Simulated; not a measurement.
**CaFCl (Janus 1T monolayer) from LDA to hybrids**

All numbers come from an electronic-structure code. No spin polarisation. The prototype was imposed, so other structures may be more stable.

Structure: CaFCl (Janus 1T monolayer), at its r2SCAN minimum. The sheet's in-plane cell has a = 3.776 Å, b = 3.776 Å (γ = 120.0°), and its outermost atoms lie 2.42 Å apart along the normal. Ca has 3 F at 2.34 Å and 3 Cl at 2.68 Å; F has 3 Ca at 2.34 Å; Cl has 3 Ca at 2.68 Å.

```cif
data_structure
_symmetry_space_group_name_H-M 'P 1'
_symmetry_Int_Tables_number 1
_cell_length_a 3.7765
_cell_length_b 3.7765
_cell_length_c 29.5385
_cell_angle_alpha 90.000
_cell_angle_beta 90.000
_cell_angle_gamma 120.000
_cell_volume 364.83
loop_
_atom_site_label
_atom_site_type_symbol
_atom_site_fract_x
_atom_site_fract_y
_atom_site_fract_z
_atom_site_occupancy
Ca1 Ca 0.00000 0.00000 0.31271 1
F1 F 0.33333 0.66667 0.34158 1
Cl1 Cl 0.66667 0.33333 0.25977 1
```
The sheet repeats along a and b alone.

Relaxed lattice by functional, symmetry kept:
```csv
functional,k mesh,a (Å),thickness (Å)
PBE,12×12×1,3.807,2.43
r2SCAN,12×12×1,3.776,2.42
PBEsol,12×12×1,3.747,2.41
LDA,12×12×1,3.678,2.39
HSE06,6×6×1,3.793,2.41
```

Band edges at fixed r2SCAN geometry:

| level | k mesh | gap (eV) | kind | edges | least direct gap (eV) | rough cost |
| --- | --- | --- | --- | --- | --- | --- |
| LDA | 12×12×1 | 4.93 | direct | Γ | 4.93 | 19 core-seconds |
| PBE | 12×12×1 | 4.93 | direct | Γ | 4.93 | 25 core-seconds |
| r2SCAN | 12×12×1 | 5.64 | direct | Γ | 5.64 | 40 core-seconds |
| HSE06 | 6×6×1 | 6.09 | direct | Γ | 6.09 | 8 core-minutes |
| PBE0 | 6×6×1 | 6.78 | direct | Γ | 6.78 | 8 core-minutes |
| r2SCAN0 | 6×6×1 | 7.21 | direct | Γ | 7.21 | 12 core-minutes |
| LC-ωPBE | 6×6×1 alone | 10.23 | direct | Γ | 10.23 | 7 core-minutes |

PBE: smearing of 0.02 eV; the others have fixed occupations.
Wave cutoffs: 420 eV, 500 eV (r2SCAN, r2SCAN0).
A mesh marked alone had no extra points solved.
Costs come from shared machines and give only the order; PBE's includes the band path. The runs had 4 threads of Arm Neoverse V1 (shared host).

The HSE06 gap is direct at Γ: 6.09 eV.

r2SCAN covers 61 % of the step from PBE to HSE06, while HSE06 needs about 11 times r2SCAN's rough cost (on a coarser mesh). All these functionals give a gap of the same kind, direct.

For some runs the program warns that the potential is rough where the density is thin, which bears on empty states near the vacuum.
